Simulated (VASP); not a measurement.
**VASP 6.6.1, LDA single-point calculation, InGaP₂ (distorted ordered alloy on zincblende lattice)**

INCAR

```
LREAL = .FALSE.
NBANDS = 26
GGA = CA
EDIFF = 1E-7
LCHARG = .FALSE.
PREC = Accurate
LASPH = .TRUE.
LWAVE = .FALSE.
ISMEAR = -1
SIGMA = 0.02
IBRION = -1
ISIF = 2
ENCUT = 520
NELM = 120
NSW = 0
```

KPOINTS

```
KPOINTS created by Atomic Simulation Environment
0
Gamma
6 6 6
0 0 0
```

POSCAR

```
Ga In P
 1.0000000000000000
     2.0387000000000000    1.2702000000000000    6.3837999999999999
    -2.0268000000000002    1.3041000000000000    6.3742000000000001
     0.0353000000000000   -2.2223999999999999    6.3170999999999999
 Ga  In  P
   1   1   2
Cartesian
  1.7868670000000000 -0.8794828199999998 12.6518849899999992
  0.2691458899999998  0.5012596500000001  9.3443240400000001
  0.2689966199999999  0.1892840400000000  7.0531050200000003
 -0.0832413400000001  0.4372249499999997 16.8166305399999985
```

VASP ran with the recommended LDA PAW datasets (36 valence electrons in the cell).

Command

```
mpirun -np 1 vasp_std
```

From OUTCAR

```
k-points           NKPTS =    112   k-points in BZ     NKDIM =    112   number of bands    NBANDS=     26

   NELECT =      36.0000    total number of electrons

   dimension x,y,z NGX =    54 NGY =   54 NGZ =   50
   dimension x,y,z NGXF=   108 NGYF=  108 NGZF=  100

  energy-cutoff  :      520.00
  volume of cell :       90.69
      direct lattice vectors                 reciprocal lattice vectors
     2.038700000  1.270200000  6.383800000     0.247054080  0.143667384  0.049162652
    -2.026800000  1.304100000  6.374200000    -0.244927883  0.139530173  0.050456350
     0.035300000 -2.222400000  6.317100000    -0.002520860 -0.285975697  0.057706320

 k-points in reciprocal lattice and weights: KPOINTS created by Atomic Simulation Env
   0.00000000  0.00000000  0.00000000       0.005
   0.16666667 -0.00000000  0.00000000       0.009
   0.33333333 -0.00000000  0.00000000       0.009
   0.50000000 -0.00000000 -0.00000000       0.005
   0.00000000  0.16666667  0.00000000       0.009
   0.16666667  0.16666667  0.00000000       0.009
   0.33333333  0.16666667  0.00000000       0.009
   0.50000000  0.16666667 -0.00000000       0.009
   ...

 E-fermi :   5.1995

 k-point     1 :       0.0000    0.0000    0.0000
  band No.  band energies     occupation
      1     -10.6780      2.00000
      2     -10.4500      2.00000
      3     -10.3910      2.00000
      4     -10.3264      2.00000
      5     -10.3155      2.00000
      6      -9.7463      2.00000
      7      -9.5335      2.00000
      8      -9.5209      2.00000
      9      -9.4023      2.00000
     10      -9.3805      2.00000
     11      -7.3185      2.00000
     12      -5.0272      2.00000
     13      -2.0114      2.00000
     14       2.5026      2.00000
     15       3.7400      2.00000
     16       4.3369      2.00000
     17       4.6818      2.00000
     18       5.2175      0.57924
     19       5.5342      0.00000
     20       6.6424      0.00000
     21       7.6558      0.00000
     22       8.8751      0.00000
     23       9.3155      0.00000
     24      10.0361      0.00000
     25      10.5395      0.00000
     26      11.9943      0.00000

 k-point     2 :       0.1667   -0.0000    0.0000
  band No.  band energies     occupation
      1     -10.6718      2.00000
      2     -10.4497      2.00000
      3     -10.3834      2.00000
      4     -10.3296      2.00000
      5     -10.3162      2.00000
      6      -9.7329      2.00000
      7      -9.5489      2.00000
      8      -9.5207      2.00000
      9      -9.4107      2.00000
     10      -9.3714      2.00000
     11      -7.0588      2.00000
     12      -4.8803      2.00000
     13      -1.8621      2.00000
     14       1.2270      2.00000
     15       3.3718      2.00000
     16       3.6262      2.00000
     17       3.9644      2.00000
     18       4.3071      2.00000
     19       6.8523      0.00000
     20       7.4577      0.00000
     21       8.1927      0.00000
     22       8.5655      0.00000
     23       9.6524      0.00000
     24      10.0133      0.00000
     25      10.7476      0.00000
     26      11.9556      0.00000

 k-point     3 :       0.3333   -0.0000    0.0000
  band No.  band energies     occupation
      1     -10.6632      2.00000
      2     -10.4475      2.00000
      3     -10.3669      2.00000
      4     -10.3358      2.00000
      5     -10.3177      2.00000
      6      -9.7084      2.00000
      7      -9.5888      2.00000
      8      -9.5121      2.00000
      9      -9.4264      2.00000
     10      -9.3489      2.00000
     11      -6.3484      2.00000
     12      -4.6567      2.00000
     13      -1.8470      2.00000
     14       0.2039      2.00000
     15       1.7922      2.00000
     16       2.7713      2.00000
     17       3.1224      2.00000
     18       3.4780      2.00000
     19       7.1148      0.00000
     20       7.4904      0.00000
     21       8.6847      0.00000
     22       9.5346      0.00000
     23      10.3873      0.00000
     24      10.7238      0.00000
     25      11.5661      0.00000
     26      11.9306      0.00000

 k-point     4 :       0.5000   -0.0000   -0.0000
  band No.  band energies     occupation
      1     -10.6607      2.00000
      2     -10.4455      2.00000
      3     -10.3581      2.00000
      4     -10.3389      2.00000
      5     -10.3184      2.00000
      6      -9.6978      2.00000
      7      -9.6075      2.00000
      8      -9.5089      2.00000
      9      -9.4337      2.00000
     10      -9.3358      2.00000
     11      -5.6957      2.00000
     12      -4.8165      2.00000
     13      -2.0680      2.00000
     14       0.4017      2.00000
     15       0.9399      2.00000
     16       2.0844      2.00000
     17       2.9786      2.00000
     18       3.0818      2.00000
     19       6.9974      0.00000
     20       7.2650      0.00000
     21       8.7769      0.00000
     22       9.7592      0.00000
     23      10.4718      0.00000
     24      11.0118      0.00000
     25      11.8338      0.00000
     26      12.2888      0.00000

 k-point     5 :       0.0000    0.1667    0.0000
  band No.  band energies     occupation
      1     -10.6798      2.00000
      2     -10.4486      2.00000
      3     -10.3893      2.00000
      4     -10.3256      2.00000
      5     -10.3179      2.00000
      6      -9.7327      2.00000
      7      -9.5745      2.00000
      8      -9.4858      2.00000
      9      -9.4031      2.00000
     10      -9.3812      2.00000
     11      -7.0852      2.00000
     12      -4.8943      2.00000
     13      -1.7967      2.00000
     14       2.1306      2.00000
     15       2.4163      2.00000
     16       3.2485      2.00000
     17       3.9316      2.00000
     18       4.7585      2.00000
     19       6.0603      0.00000
     20       7.5917      0.00000
     21       8.4543      0.00000
     22       8.9543      0.00000
     23       9.7397      0.00000
     24      10.1363      0.00000
     25      10.8793      0.00000
     26      12.0860      0.00000

 k-point     6 :       0.1667    0.1667    0.0000
  band No.  band energies     occupation
      1     -10.6697      2.00000
      2     -10.4490      2.00000
      3     -10.3902      2.00000
      4     -10.3271      2.00000
      5     -10.3176      2.00000
      6      -9.7340      2.00000
      7      -9.5635      2.00000
      8      -9.4894      2.00000
      9      -9.4052      2.00000
     10      -9.3821      2.00000
     11      -7.0522      2.00000
     12      -4.9379      2.00000
     13      -1.7223      2.00000
     14       1.4255      2.00000
     15       2.4471      2.00000
     16       3.3498      2.00000
     17       4.5068      2.00000
     18       4.8181      2.00000
     19       6.5972      0.00000
     20       7.4026      0.00000
     21       8.1213      0.00000
     22       8.9674      0.00000
     23       9.5631      0.00000
     24      10.1403      0.00000
     25      10.8836      0.00000
     26      11.3855      0.00000

 k-point     7 :       0.3333    0.1667    0.0000
  band No.  band energies     occupation
      1     -10.6589      2.00000
      2     -10.4480      2.00000
      3     -10.3775      2.00000
      4     -10.3324      2.00000
      5     -10.3185      2.00000
      6      -9.7162      2.00000
      7      -9.5739      2.00000
      8      -9.4989      2.00000
      9      -9.4169      2.00000
     10      -9.3676      2.00000
     11      -6.5379      2.00000
     12      -4.7429      2.00000
     13      -1.6758      2.00000
     14       0.2255      2.00000
     15       1.8136      2.00000
     16       2.8923      2.00000
     17       3.2841      2.00000
     18       4.2087      2.00000
     19       7.1278      0.00000
     20       7.8958      0.00000
     21       8.5333      0.00000
     22       9.4491      0.00000
     23       9.7369      0.00000
     24      10.3996      0.00000
     25      10.6862      0.00000
     26      11.9583      0.00000

 k-point     8 :       0.5000    0.1667   -0.0000
  band No.  band energies     occupation
      1     -10.6583      2.00000
      2     -10.4456      2.00000
      3     -10.3647      2.00000
      4     -10.3365      2.00000
      5     -10.3203      2.00000
      6      -9.6975      2.00000
      7      -9.5984      2.00000
      8      -9.5029      2.00000
      9      -9.4249      2.00000
     10      -9.3505      2.00000
     11      -5.7789      2.00000
     12      -4.6961      2.00000
     13      -1.9843      2.00000
     14       0.0242      2.00000
     15       1.2872      2.00000
     16       2.1045      2.00000
     17       2.4699      2.00000
     18       3.1260      2.00000
     19       7.6446      0.00000
     20       8.0089      0.00000
     21       8.5419      0.00000
     22       9.3582      0.00000
     23      10.0220      0.00000
     24      11.0415      0.00000
     25      11.8040      0.00000
     26      12.4106      0.00000

 ...

  Total        2.2595976      0.6156517      7.0742904      2.0357094     -2.2103948     -1.8927448
  in kB       39.9213490     10.8770007    124.9847382     35.9658130    -39.0520606    -33.4399909
  external PRESSURE =      58.5943626 kB  Pullay stress =       0.0000000 kB

 POSITION                                       TOTAL-FORCE (eV/Angst)
 -----------------------------------------------------------------------------------
      1.78687     -0.87948     12.65188         4.091508      2.550100     -1.007333
      0.26915      0.50126      9.34432        -1.282494     -0.165025      2.291899
      0.26900      0.18928      7.05311        -4.264017     -2.756079     -0.140440
     -0.08324      0.43722     16.81663         1.455004      0.371004     -1.144125
 -----------------------------------------------------------------------------------
    total drift:                               -0.000080     -0.000264     -0.000289

  FREE ENERGIE OF THE ION-ELECTRON SYSTEM (eV)
  ---------------------------------------------------
  free  energy   TOTEN  =       -18.1728710186 eV

  energy  without entropy=      -18.1725359962  energy(sigma->0) =      -18.17270351
```

The gap between bands v and c on the k mesh is -0.09 eV (bands overlap: a metal), the least direct gap on the k mesh is 0.32 eV and the pressure is 5.9 GPa. The largest force is 5.08 eV/Å.

Band v is the last that the valence electrons fill when counted band by band, and c is the next.

The run took about 5.6 min on one core of a shared host (Intel Xeon 6975P-C) and held 0.46 GiB at most.
